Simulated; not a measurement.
LaSb in the zincblende structure, relaxed with r2SCAN. The symmetry is F-43m (No. 216, cubic); a = 7.274 Å in the conventional setting, 48.11 Å³ an atom. Around La lie 4 Sb at 3.15 Å; around Sb lie 4 La at 3.15 Å.

```cif
data_structure
_symmetry_space_group_name_H-M 'F-43m'
_symmetry_Int_Tables_number 216
_cell_length_a 7.2739
_cell_length_b 7.2739
_cell_length_c 7.2739
_cell_angle_alpha 90.000
_cell_angle_beta 90.000
_cell_angle_gamma 90.000
_cell_volume 384.87
loop_
_atom_site_label
_atom_site_type_symbol
_atom_site_symmetry_multiplicity
_atom_site_Wyckoff_symbol
_atom_site_fract_x
_atom_site_fract_y
_atom_site_fract_z
_atom_site_occupancy
La1 La 4 a 0.00000 0.00000 0.00000 1
Sb1 Sb 4 d 0.25000 0.25000 0.75000 1
```

3 runs of a PAW code on this cell differ in the functional (and in the settings that go with it). Levels are in eV from each run's valence top; v1 is the last filled band, c1 the first empty one.

Run A, mean stress -2.2 GPa (compression positive):

| point | v4 | v3 | v2 | v1 | c1 | c2 |
| --- | --- | --- | --- | --- | --- | --- |
| Γ | -7.91 | -0.92 | -0.92 | -0.92 | 1.43 | 2.00 |
| X | -7.32 | -1.72 | -0.02 | -0.02 | 1.29 | 1.91 |
| U | -7.33 | -1.37 | -0.46 | -0.21 | 1.28 | 1.94 |

Run B, mean stress 0.0 GPa (compression positive):

| point | v4 | v3 | v2 | v1 | c1 | c2 |
| --- | --- | --- | --- | --- | --- | --- |
| Γ | -8.05 | -0.95 | -0.95 | -0.95 | 2.03 | 2.62 |
| X | -7.44 | -1.68 | -0.02 | -0.02 | 1.61 | 2.47 |
| U | -7.45 | -1.33 | -0.43 | -0.20 | 1.60 | 2.52 |

Run C, mean stress +0.1 GPa (compression positive):

| point | v4 | v3 | v2 | v1 | c1 | c2 |
| --- | --- | --- | --- | --- | --- | --- |
| Γ | -7.80 | -0.92 | -0.92 | -0.92 | 1.59 | 2.13 |
| X | -7.22 | -1.68 | -0.02 | -0.02 | 1.38 | 2.02 |
| U | -7.23 | -1.34 | -0.44 | -0.21 | 1.36 | 2.05 |

Q: Match the runs to LDA, PBE, r2SCAN.

A: A is LDA, B is r2SCAN, C is PBE. In order of the gap: LDA 1.23, PBE 1.31, r2SCAN 1.54 eV.

Note: simulated data, non-magnetic, for a generated structure that need not be the stable one.

No spin-orbit coupling is included; it can move band edges with weight on the heavy atoms by tenths of an eV.

Wall times with 2 atoms in the input: LDA single point, 1.8 s; PBE band structure, 3.2 s; r2SCAN single point, 4.1 s; r2SCAN relaxation, 8.5 s; PBE relaxation, 9.1 s. They ran on 2 threads (processor not recorded). Each time covers all that its run computed. The program was a development build.
